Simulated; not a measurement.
A trial cell of La₂TiF, before relaxation:

```cif
data_structure
_symmetry_space_group_name_H-M 'P4/mmm'
_symmetry_Int_Tables_number 123
_cell_length_a 3.1423
_cell_length_b 3.1423
_cell_length_c 8.7052
_cell_angle_alpha 90.000
_cell_angle_beta 90.000
_cell_angle_gamma 90.000
_cell_volume 85.96
loop_
_atom_site_label
_atom_site_type_symbol
_atom_site_symmetry_multiplicity
_atom_site_Wyckoff_symbol
_atom_site_fract_x
_atom_site_fract_y
_atom_site_fract_z
_atom_site_occupancy
La1 La 2 h 0.50000 0.50000 0.74408 1
Ti1 Ti 1 b 0.00000 0.00000 0.50000 1
F1 F 1 a 0.00000 0.00000 0.00000 1
```

Method: DFT PBE, scalar-relativistic, plane waves, PAW. Cutoff 420 eV, Gaussian smearing, Γ-centred meshes. Cell and atoms relax first on a coarse mesh and then on a finer one. In between, the cell is made exact in the group found at 0.06 Å. In metals the finer mesh still leaves noise of several meV/atom or more. The steps can't lower the symmetry of their start. Collinear spin, starting moments Ti 1.0 μB; they died out on the coarse mesh, so the last step has no spin.

A guess keeps its type if space group and coordination stay and the shape of the cell changes little (axis ratios within about 15 %, angles within 6°); the volume may change.

**Question.** Does it keep its structure type, or change into something else?

**Answer.** It keeps its type. The symmetry stays P4/mmm (No. 123). The volume per atom grows by 9.5 %, from 21.5 to 23.5 Å³. The shortest distance goes from 3.07 Å (La–Ti) to 3.06 Å (La–F). The ratio c/a of the conventional cell changes by a factor of 0.92. Counting neighbours within 15 % of an atom's shortest distance, the start has F 12, La 12, Ti 12 and the end F 12, La 12, Ti 12.

The last run used a 14×14×6 mesh (in the run's order of axes) for its 4-atom cell and Gaussian smearing of 0.10 eV. An odd number of electrons in the primitive cell allows no gap without spin; a larger cell or a magnetic state could open one. Symmetry constrained the relaxation, so the result can be a saddle point.

Wall time of the runs with 4 atoms in the input, where recorded: PBE single point, 16 s; PBE cell relaxation (2 runs), 69 to 91 s each. They ran on one thread of Arm Neoverse V2. Launch command: `dft run input.yaml --threads 1 --pin off --max-ram 2560MiB --backend cpu --events-out ev --progress --plain --runs-dir out`. Each time covers all that its run computed. The hosts were shared, and the program was a development build.
